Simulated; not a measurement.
Computed with DFT PBE, scalar-relativistic, plane waves, PAW. All cells share a 420 eV cutoff and Γ-centred k meshes spaced about 0.3 Å⁻¹ or finer (0.25 for metals, 2π included). No spin polarisation.

These are static total energies at zero pressure.

Compare these two cells of ZnCd3Se3S, each relaxed at this level.

A. Space group R3m (No. 160), trigonal, a = 8.511 Å, c = 10.376 Å. Around Zn lie 1 S at 2.39 Å and 3 Se at 2.50 Å; Cd is surrounded by 1 S at 2.59 Å and 3 Se at 2.66–2.67 Å; around Se lie 1 Zn at 2.50 Å and 3 Cd at 2.66–2.67 Å; S is surrounded by 1 Zn at 2.39 Å and 3 Cd at 2.59 Å.

B. Space group P3m1 (No. 156), trigonal, a = 4.238 Å, c = 14.023 Å. Zn is surrounded by 1 Se at 2.48 Å and 3 S at 2.53 Å; Cd on its first site has 4 Se at 2.65–2.66 Å; Cd on its second site has 1 S at 2.56 Å and 3 Se at 2.65 Å; Se on its first site is surrounded by 4 Cd at 2.65–2.66 Å; around S lie 3 Zn at 2.53 Å and 1 Cd at 2.56 Å; 3 more sites not described.

**Question.** Which would you expect to be lower, and how large is the difference?

**Answer.** A is lower, by 29 meV/atom. A has space group R3m (No. 160), 27.1 Å³/atom and a gap of 0.70 eV on its mesh; B has space group P3m1 (No. 156), 27.3 Å³/atom and a gap of 0.51 eV. Both come from trial cells of a structure search.

Kohn–Sham gaps at this level usually fall short of measured ones. With atoms moved at random, A and B came back.

Time and hardware: of two of the runs behind this (PBE cell relaxation; inputs of 8 atoms), the shorter needed 4.1 min of wall time and the longer 7.3 min, on one thread of Intel Xeon Platinum 8259CL (Skylake/Cascade Lake). Launch command: `dft run input.yaml --threads 1 --pin off --max-ram 2560MiB --backend cpu --events-out ev --progress --plain --runs-dir out`. The hosts were shared, and the program was a development build.
